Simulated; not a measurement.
Theory: DFT PBE, scalar-relativistic, plane waves, PAW. Settings: cutoff 420 eV, Γ-centred meshes spaced at most about 0.3 Å⁻¹, and about 0.25 Å⁻¹ or finer for metals (2π included), Gaussian smearing. Spin is collinear in cells that carry moments; the others ran without spin or lost their moments.

Temperature and zero-point effects are left out.

**Question.** Order these relaxed structures of ZrHF3 by energy, lowest first, with the energy over the lowest of them.
1.
(no moments)
```
CELL_PARAMETERS angstrom
3.16119 1.82512 1.94123
-3.16119 1.82512 1.94123
0.00000 -3.65023 1.94123
ATOMIC_POSITIONS crystal
Zr 0.61279 0.61279 0.61279
H 0.92802 0.92802 0.92802
F 0.52268 0.07273 0.52268
F 0.52268 0.52268 0.07273
F 0.07273 0.52268 0.52268
```

2.
(no moments)
```
CELL_PARAMETERS angstrom
3.56258 0.00000 0.00000
0.00000 3.56258 0.00000
0.00000 0.00000 5.62154
ATOMIC_POSITIONS crystal
Zr 0.00000 0.00000 0.12293
H 0.50000 0.50000 0.24375
F 0.50000 0.00000 0.93177
F 0.00000 0.50000 0.93177
F 0.00000 0.00000 0.45978
```

3.
(parallel moments up to 0.4 μB)
```
CELL_PARAMETERS angstrom
4.14823 0.00000 0.00000
0.00000 4.14823 0.00000
0.00000 0.00000 4.14823
ATOMIC_POSITIONS crystal
Zr 0.50000 0.50000 0.50000
H 0.00000 0.00000 0.00000
F 0.50000 0.50000 0.00000
F 0.00000 0.50000 0.50000
F 0.50000 0.00000 0.50000
```

**Answer.** 1 (0 meV/atom), 2 (200 meV/atom), 3 (430 meV/atom). Forms: cell 1 R3m; cell 2 P4mm; cell 3 cubic perovskite type, Pm-3m. Counting F or H atoms around Zr (for each partner element, those within 1.25 times its shortest distance or 1.15 times the sum of covalent radii, where it is the nearest in units of that sum or under 1.3; a plus sign parts groups by distance over the sum of covalent radii): cell 1 has Zr 7; cell 2 has Zr 5+4; cell 3 has Zr 6. All come from invented guesses. Shaken at random and relaxed again, cell 1 came back.

No dispersion correction is applied, so the spacing and binding between layers, chains or molecules are poorly described (P4mm), and this can change margins and order among such cells. With hydrogen, zero-point motion can shift such differences by 10 meV/atom or more. The magnetic state reached may not be the lowest. Cells without such a test can be saddle points. Some candidate types were left out of the draw beforehand, so a known form may be missing.
